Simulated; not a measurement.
InBAs₂ (ordering on zincblende): the band gap by level of theory

All numbers come from a plane-wave code. Note: simulated data, non-magnetic, for a generated structure that need not be the stable one.

The cell is an ordered 8-atom cell of InBAs₂ on the zincblende lattice (P-4m2); cell and atoms were relaxed with r2SCAN. Space group P-4m2 (No. 115), tetragonal; conventional cell a = 3.768 Å, c = 11.444 Å, 20.31 Å³ an atom. Around B lie 4 As at 2.19–2.20 Å; around As lie 4 B at 2.20 Å; around As lie 2 B at 2.19 Å and 2 In at 2.58 Å; around In lie 4 As at 2.55–2.58 Å; around As lie 4 In at 2.55 Å.

```cif
data_structure
_symmetry_space_group_name_H-M 'P-4m2'
_symmetry_Int_Tables_number 115
_cell_length_a 3.7685
_cell_length_b 3.7685
_cell_length_c 11.4438
_cell_angle_alpha 90.000
_cell_angle_beta 90.000
_cell_angle_gamma 90.000
_cell_volume 162.52
loop_
_atom_site_label
_atom_site_type_symbol
_atom_site_symmetry_multiplicity
_atom_site_Wyckoff_symbol
_atom_site_fract_x
_atom_site_fract_y
_atom_site_fract_z
_atom_site_occupancy
B1 B 2 g 0.50000 0.00000 0.90107 1
As1 As 1 b 0.50000 0.50000 0.00000 1
As2 As 2 e 0.00000 0.00000 0.19588 1
In1 In 2 g 0.50000 0.00000 0.34982 1
As3 As 1 c 0.50000 0.50000 0.50000 1
```

Band edges at fixed r2SCAN geometry:

| level | k mesh | gap (eV) | kind | edges | least direct gap (eV) | rough cost |
| --- | --- | --- | --- | --- | --- | --- |
| PBE | 8×8×2 | none (overlap 0.14) | – | – | – | 70 core-seconds |
| PBE+SOC | 8×8×2 | none (overlap 0.08) | – | – | – | 5 core-minutes |
| r2SCAN | 8×8×2 | 0.04 | direct | Γ | 0.04 | 60 core-seconds |
| HSE06 | 4×4×2 | 0.46 | direct | Γ | 0.46 | 7 core-minutes |

All runs use a smearing of 0.02 eV.
Wave cutoffs: 420 eV, 500 eV (r2SCAN). Gaps under 0.1 eV (r2SCAN) can't be told from a closed one: the bands may be in normal order or already inverted, which a gap's size doesn't show.
Costs come from shared machines and give only the order; PBE's includes the band path. The runs had 4 threads of Arm Neoverse V2, on a shared host.

The HSE06 gap is direct at Γ: 0.46 eV. With PBE+SOC the bands overlap by 0.08 eV (counted from 1, band 92 peaks at Γ–X (0.25 of the way from Γ) and band 93 bottoms out at Z): no gap.

The levels disagree on the kind of gap: direct with r2SCAN, HSE06; no gap with PBE, PBE+SOC.

Only the levels marked +SOC include spin-orbit coupling.

Overlapping bands make a metal at that level, for which these meshes are coarse; small forces, stresses and energy differences are uncertain. A small overlap in a semilocal functional can be an artefact that a hybrid or GW lifts.

The meshes of the hybrids are coarse, so their gaps aren't converged to the digits shown.
